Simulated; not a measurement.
The elements of this relaxed trial crystal are hidden behind letters.

```
lattice vectors (Å)
  -2.4549    2.4549    4.9045
   2.4549   -2.4549    4.9045
   2.4549    2.4549   -4.9045
fractional positions
X 0.0000 0.0000 0.0000
Z 0.5000 0.5000 0.0000
Z 0.7500 0.2500 0.5000
Z 0.2500 0.7500 0.5000
Q 0.3832 0.8717 0.0000
Q 0.8717 0.3832 0.0000
Q 0.1283 0.1283 0.5115
Q 0.6168 0.6168 0.4885
Q 0.1283 0.6168 0.0000
Q 0.6168 0.1283 0.0000
Q 0.8717 0.8717 0.4885
Q 0.3832 0.3832 0.5115
```

The calculation used DFT PBE, scalar-relativistic, plane waves, PAW. Cutoff 420 eV, Γ-centred 8×8×8 mesh (12-atom cell), Gaussian smearing of 0.02 eV, no spin polarisation.

- Space group: I4/mmm (No. 139)
- Conventional cell: a = 4.910 Å, c = 9.809 Å
- Volume per atom: 9.85 Å³
- Density: 5.10 g/cm³
- Energy over the elements: −2.866 eV/atom
- Gap on the 8×8×8 mesh of the 12-atom cell: 1.29 eV

Energies are uncorrected and count from the elements' standard states at the same level.

Question: X is a d-block element of period 5, Z is a d-block element of period 4 and Q is a p-block element of period 2. Which elements are they?

Answer: X = Zr, Z = Ti, Q = O, so the formula is ZrTi3O8. Density times volume gives a mean mass of 5.10 × 9.85/1.6605 = 30.3 u per atom, and this set has 30.2 u. Zr is surrounded by 8 O at 2.17 Å and 12 Ti at 3.47 Å; Ti on a site of symmetry 4/mmm has 8 O at 2.11 Å, 8 Ti at 3.47 Å and 4 Zr at 3.47 Å; O has 3 Ti at 2.11 Å, 1 Zr at 2.17 Å and 6 O at 2.40–2.51 Å; 1 more site not described. Other sets within the hints have nearly the same mass, so mass alone doesn't settle it; this one was computed.

Kohn–Sham gaps at this level usually fall short of measured ones. A structure relaxed within its symmetry needn't be a true minimum.

Wall-clock times with 12 atoms in the input, where recorded: PBE single point, 49 s; PBE cell relaxation (2 runs), 36 s to 3.4 min each. They ran on 4 threads of Intel Xeon at 2.5 GHz (Skylake/Cascade Lake). Launch command: `dft run input.yaml --threads 4 --pin off --max-ram 8192MiB --backend cpu --events-out ev --progress --plain --runs-dir out`. The times give a sense of scale, and aren't a controlled comparison. The hosts were shared with other jobs. The program was a development build.
